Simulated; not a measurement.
## Structures of KMn: which is lowest?

Plane-wave DFT with scalar-relativistic PAW potentials, cutoff 420 eV, Γ-centred meshes chosen by cell and gap, Gaussian smearing with energies taken to zero width. Every cell was relaxed (cell and atoms) in a run of its own, within the symmetry of its start. Functional: PBE.

Relaxed structures (starts from databases or built by putting these elements on another compound's sites):
A. P6/mmm, 6 atoms in the computed cell, a = 8.081 Å, c = 5.528 Å; sites (symmetry × multiplicity) K mmm × 3, Mn -6m2 × 2 + 6/mmm × 1; start: built
B. P6_3/mmc, 4 atoms in the computed cell, a = 3.334 Å, c = 12.358 Å; sites (symmetry × multiplicity) K -3m. × 2, Mn -6m2 × 2; start: built
C. Pm-3m, 2 atoms in the computed cell, a = 4.190 Å; sites (symmetry × multiplicity) K m-3m × 1, Mn m-3m × 1; start: built

Problem. Rank them by energy. Could pressure change the order?

Solution.
```tsv
structure	group	E − E(lowest) (meV/atom)	V (Å³/atom)	gap on mesh (eV)
B	P6_3/mmc	0.0	29.74	0.00
C	Pm-3m	23.8	36.77	0.00
A	P6/mmm	329	52.10	0.00
```

B is lowest, 24 meV/atom under C. The lowest is also the densest of these, so pressure wouldn't bring one of the others in at first order. Other structures may lie lower than all of these, and vibrations aren't counted.

Only parallel moments were tried here. Magnetic cells started from one order each; another order can shift an energy by tens of meV per atom.

Time and hardware: 3 timed runs behind this (PBE cell relaxation; inputs of 2 to 6 atoms) needed 77 s to 4.7 min of wall time each, on one thread of Intel Xeon 6975P-C (Granite Rapids) or Intel Xeon at 2.8 GHz (Skylake/Cascade Lake). Launch command: `dft run input.yaml --threads 1 --pin off --max-ram 2560MiB --backend cpu --events-out ev --progress --plain --runs-dir out`. The hosts were shared, so the times are rough. The program was a development build.
